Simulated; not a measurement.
Computed with DFT PBE, scalar-relativistic, plane waves, PAW, and for the lanthanide a 4f-in-core norm-conserving potential. All cells share a 770 eV cutoff and Γ-centred k meshes spaced at most about 0.3 Å⁻¹ (about 0.25 or finer for metals, 2π included). No spin polarisation in the final relaxations.

These are static total energies at zero pressure. All come from trial cells, and lower structures may exist.

Question: These unrelaxed guesses for ErZn are each relaxed within their symmetry. Order them by the energy at which they end, lowest first.
A.

```
Er Zn
1.0
     3.30559    0.00000    0.00000
    -1.65280    2.86273    0.00000
     0.00000    0.00000    5.21262
Er Zn
1 1
Direct
  0.66667 0.33333 0.50000
  0.33333 0.66667 0.00000
```

B.

```
Er Zn
1.0
     0.00000    2.79294    2.79294
     2.79294    0.00000    2.79294
     2.79294    2.79294    0.00000
Er Zn
1 1
Cartesian
  0.0000 0.0000 0.0000
  2.7929 2.7929 2.7929
```

C.

```
Er Zn
1.0
     3.47802    0.00000    0.00000
     0.00000    3.47802    0.00000
     0.00000    0.00000    3.47802
Er Zn
1 1
Direct
  0.50000 0.50000 0.50000
  0.00000 0.00000 0.00000
```

Answer: C (ends in Pm-3m, caesium chloride type, 0 meV/atom), A (ends in P-6m2, 0.30 eV/atom), B (ends in Fm-3m, rock salt type, 0.31 eV/atom).

The k mesh leaves some 4 meV/atom of noise in the energy of each metallic cell. Cells relaxed within their symmetry can be saddle points. Some structure types and database cells were kept out of the candidates from the start, so a known form may be missing.

The lanthanide is trivalent by construction, without f bands, f moments or other valences.

Cost: 3 of the runs behind this (PBE cell relaxation; inputs of 2 atoms) took 49 s to 7.5 min of wall time each, on one thread of Arm Neoverse V1. Launch command: `dft run input.yaml --threads 1 --pin off --max-ram 2560MiB --backend cpu --events-out ev --progress --plain --runs-dir out`. The hosts were shared with other jobs. The program was a development build.
